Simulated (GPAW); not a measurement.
# MgSe (P-6m2) in GPAW: single point with PBE

Aim: the single point of MgSe with PBE.

Everything below comes from runs of GPAW 26.7.0. Logs are shortened: lines on timing, memory, paths and dates and some standing lists are left out, and cuts for length are marked. The log counts tension as positive stress, the text compression.

## 1. Starting point

The structure is hexagonal, space group P-6m2 (No. 187). Conventional cell: a = 4.490 Å, b = 4.490 Å, c = 2.759 Å, α = 90.00°, β = 90.00°, γ = 120.00°. Mg (site symmetry -6m2) is surrounded by 2 Mg at 2.76 Å and 6 Se at 2.94 Å. Se (site symmetry -6m2) is surrounded by 2 Se at 2.76 Å and 6 Mg at 2.94 Å.

The cell was built by a generator and needn't be a form met in nature.

## 2. Single point, PBE

The input, run.py:

```python
from ase import Atoms
from ase.dft.bandgap import bandgap
from ase.io import write
from ase.units import GPa
from gpaw import GPAW, PW

atoms = Atoms(['Mg', 'Se'],
              cell=[[4.4902595065, 0.0, 0.0],
                    [-2.2451297532, 3.8886788022, 0.0],
                    [0.0, 0.0, 2.7588116]],
              scaled_positions=[[0.0, 0.0, 0.0],
                                [0.6666666667, 0.3333333333, 0.5]],
              pbc=True)

calc = GPAW(mode=PW(600),
            xc='PBE',
            kpts={'size': (6, 6, 8), 'gamma': True},
            occupations={'name': 'fermi-dirac', 'width': 0.05},
            nbands=16,
            maxiter=120,
            txt='gpaw.txt')
atoms.calc = calc
energy = atoms.get_potential_energy()
forces = atoms.get_forces()
stress = atoms.get_stress()
calc.write('gs.gpw')
write('result.traj', atoms)
print(f'Energy: {energy:.6f} eV')
print('Forces (eV/A):')
print(forces.round(4))
print('Stress (GPa):', (stress / GPa).round(3))
print('Fermi level:', round(calc.get_fermi_level(), 4), 'eV')
print(f'Gap: {bandgap(calc)[0]:.4f} eV, direct: {bandgap(calc, direct=True)[0]:.4f} eV')
```

Potentials or basis: GPAW PAW data sets (gpaw-data 1.2.1), pw.

Started as:

```
OMP_NUM_THREADS=1 python run.py
```

gpaw.txt:

```text
__  _  _
 | _ |_)|_||  |
 |__||  | ||/\| - 26.7.0

Input parameters:
  mode=PW(ecut=600.0),
  kpts=MonkhorstPack(size=(6, 6, 8), gamma=True),
  maxiter=120,
  nbands=16,
  occupations=Occupations(name='fermi-dirac', width=0.05),
  xc=XC(name='PBE')

Diagonalizing LCAO Hamiltonian
Converting LCAO to pw mode

             Se

       Mg

Atoms  # Å, Bohr magnetons
|   | symbol |        x |        y |        z |    initial magnetic moments |
|---|--------|----------|----------|----------|-----------------------------|
| 0 |     Mg | 0.000000 | 0.000000 | 0.000000 | ( 0.0000,  0.0000,  0.0000) |
| 1 |     Se | 2.245130 | 1.296226 | 1.379406 | ( 0.0000,  0.0000,  0.0000) |

Unit cell  # Å
| periodic |         x |        y |        z |  lengths |     angles |
|----------|-----------|----------|----------|----------|------------|
|      yes |  4.490260 | 0.000000 | 0.000000 | 4.490260 |  90.000000 |
|      yes | -2.245130 | 3.888679 | 0.000000 | 4.490260 |  90.000000 |
|      yes |  0.000000 | 0.000000 | 2.758812 | 2.758812 | 120.000000 |

Number of symmetries: 12
Symmetry operations  # r_c * U_cc + t_c -> r_c
|    | kind |            matrix            |
|----|------|------------------------------|
|  0 |  σ   |  1, 1, 0,  0,-1, 0,  0, 0, 1 |
|  1 |  C2  |  1, 1, 0,  0,-1, 0,  0, 0,-1 |
|  2 |  E   |  1, 0, 0,  0, 1, 0,  0, 0, 1 |
|  3 |  σ   |  1, 0, 0,  0, 1, 0,  0, 0,-1 |
|  4 |  C3  |  0, 1, 0, -1,-1, 0,  0, 0, 1 |
|  5 |  S3  |  0, 1, 0, -1,-1, 0,  0, 0,-1 |
|  6 |  σ   |  0,-1, 0, -1, 0, 0,  0, 0, 1 |
|  7 |  C2  |  0,-1, 0, -1, 0, 0,  0, 0,-1 |
|  8 |  σ   | -1, 0, 0,  1, 1, 0,  0, 0, 1 |
|  9 |  C2  | -1, 0, 0,  1, 1, 0,  0, 0,-1 |
| 10 |  C3  | -1,-1, 0,  1, 0, 0,  0, 0, 1 |
| 11 |  S3  | -1,-1, 0,  1, 0, 0,  0, 0,-1 |

BZ-sampling:
  Number of BZ points: 288
  Number of IBZ points: 35

  Monkhorst-Pack size: [6, 6, 8]
  Monkhorst-Pack shift: [0.08333333333333333, 0.08333333333333333, 0.0625]

K-points  # in reciprocal-cell coordinates
|     |                                coordinates |     weight |
|-----|--------------------------------------------|------------|
|   0 | (  0.00000000,   0.00000000,   0.00000000) | 0.00347222 |
|   1 | (  0.00000000,   0.00000000,   0.12500000) | 0.00694444 |
|   2 | (  0.00000000,   0.00000000,   0.25000000) | 0.00694444 |
|   3 | (  0.00000000,   0.00000000,   0.37500000) | 0.00694444 |
|   4 | (  0.00000000,   0.00000000,   0.50000000) | 0.00347222 |
|   5 | (  0.16666667,   0.00000000,   0.00000000) | 0.02083333 |
|   6 | (  0.16666667,   0.00000000,   0.12500000) | 0.04166667 |
|   7 | (  0.16666667,   0.00000000,   0.25000000) | 0.04166667 |
|   8 | (  0.16666667,   0.00000000,   0.37500000) | 0.04166667 |
|   9 | (  0.16666667,   0.00000000,   0.50000000) | 0.02083333 |
| ... |                                            |            |
|  34 | (  0.50000000,   0.50000000,   0.50000000) | 0.01041667 |

Plane wave coefficients: 1641
Cutoff: 600.0 eV

Spin-components: 1 (collinear spins)
Bands:           16
Projectors:      10
Spin-degeneracy: 2
Datatype:        complex128

Parallelization:
  kpt:    1
  domain: 1
  band:   1

Density:
  Valence electrons: 16.0
  Components: 1
  Grid points: [27 27 16]
  Charge: 0.0  # |e|

Potential:
  Grid points: [27 27 16]

species:
  Mg:
    name:    Magnesium
    Z:       12.0
    valence: 10
    core:    2
    charge:  0.0  # [|e|]
    compensation charges:
      type: gauss
      rc: 0.33  # [Å]
      lmax: 2
    cutoffs:
      filter: 1.86  # [Å]
      core: 0.54  # [Å]
    projectors
    | kind |    occ | energy [eV] | rcut [Å] |
    |------|--------|-------------|----------|
    |   2s |  2.000 |     -79.840 |    1.090 |
    |   3s |  2.000 |      -4.705 |    1.090 |
    |   2p |  6.000 |     -46.613 |    1.085 |
    |   3p |  0.000 |      -1.330 |    1.085 |
    |    d |        |       0.000 |    1.037 |

    Using partial waves for Mg as LCAO basis

  Se:
    name:    Selenium
    Z:       34.0
    valence: 6
    core:    28
    charge:  0.0  # [|e|]
    compensation charges:
      type: gauss
      rc: 0.27  # [Å]
      lmax: 2
    cutoffs:
      filter: 1.77  # [Å]
      core: 2.67  # [Å]
    projectors
    | kind |    occ | energy [eV] | rcut [Å] |
    |------|--------|-------------|----------|
    |   4s |  2.000 |     -17.277 |    0.847 |
    |   4p |  4.000 |      -6.512 |    1.005 |
    |    s |        |       9.935 |    0.847 |
    |    p |        |      20.699 |    1.005 |
    |    d |        |       0.000 |    0.847 |

    Using partial waves for Se as LCAO basis

Reference energy: -71553.177019  # eV

eigensolver:
  PPCG
  Converge bands: occupied
  niter=2

density mixing:
  MSR1-Mixer
  Pratt-step length: 0.05
  Maximum mixing coefficient: 0.75
  Old densities: 10
  SVD Regularization: 0.005
  Good broyden scale: 1.0
  Trust region scale: 1.0
  Backstep threshold: 4.0
  History deletion threshold: 6.0
  Fourier metric: weight=20.0, sigma=0.015

occupation numbers:
  Fermi-Dirac:
    width: 0.0500  # eV

poisson solver:
  ecut: 4800.0  # eV

xc functional:
  name: PBE with 2 nearest neighbor stencil

convergence criteria:
- Maximum [total energy] change in last 3 cyles: 0.0005 eV / valence electron
- Maximum integral of absolute [dens]ity change: 0.0001 electrons / valence electron
- Maximum integral of absolute [eigenst]ate change: 4e-08 eV^2 / valence electron
maximum number of iterations: 120

SCF iterations
|iter     | |      energy | eigst |  dens |
|---------|-|-------------|-------|-------|
|iter:   1| |   -5.876580 | +0.01 |       |
|iter:   2| |   -5.844906 | -1.96 | -1.28 |
|iter:   3| |   -5.748692 | -2.19 | -1.33 |
|iter:   4| |   -5.749682 | -2.94 | -1.83 |
|iter:   5| |   -5.748300c| -3.72 | -2.11 |
|iter:   6| |   -5.748357c| -4.93 | -2.90 |
|iter:   7| |   -5.748369c| -5.91 | -3.56 |
|iter:   8| |   -5.748368c| -7.11 | -4.15c|
|iter:   9| |   -5.748368c| -7.88c| -5.07c|

Converged in 9 steps
Energy contributions relative to reference atoms: (reference = -71553.177019)

Energy contributions:
  Kinetic:           8.463189
  Coulomb:          -6.593543
  Zero:             -0.036858
  External:          0.000000
  Xc:               -7.573355
  Entropy:          -0.015603
  Spinorbit:         0.000000
  ----------------------------
  Free energy:      -5.756170
  Extrapolated:     -5.748368

dipole moment: (-2.361094, -6.107528, -3.975053)  # |e|*Ang

Fermi level: 5.680
Eigenvalues  # (at kpt = [0.000, 0.000, 0.000])
| band index |      eig [eV] | occ [0-2] |
|------------|---------------|-----------|
|          0 |       -71.830 |     2.000 |
|          1 |       -38.614 |     2.000 |
|          2 |       -38.614 |     2.000 |
|          3 |       -38.567 |     2.000 |
|          4 |        -9.827 |     2.000 |
|          5 |         1.185 |     2.000 |
[... 8 lines left out ...]
|         14 |        19.515 |     0.000 |
|         15 |        20.747 |     0.000 |

No gap
No difference between direct/indirect transitions

Forces  # eV/Ang
|        x |       y |       z |
|----------|---------|---------|
| -0.00000 | 0.00000 | 0.00000 |  # Mg   0
| -0.00000 | 0.00000 | 0.00000 |  # Se   1

Stress tensor  # eV/Ang^3
|         x |         y |         z |
|-----------|-----------|-----------|
|  0.007173 | -0.000000 |  0.000000 |
| -0.000000 |  0.007173 |  0.000000 |
|  0.000000 |  0.000000 | -0.081728 |

# Writing to gs.gpw (mode='')
```

It took 15 s on 1 thread of Arm Neoverse V1, shared host; peak memory 0.16 GiB.

What came out:

```yaml
Free_energy: -5.7562 eV
Pressure: 3.6 GPa
Band_gap_on_the_k_mesh: none (metal or under the smearing width)
```

Caveat: the cutoff is short for stress and forces, so pressures can be off by a GPa or more.
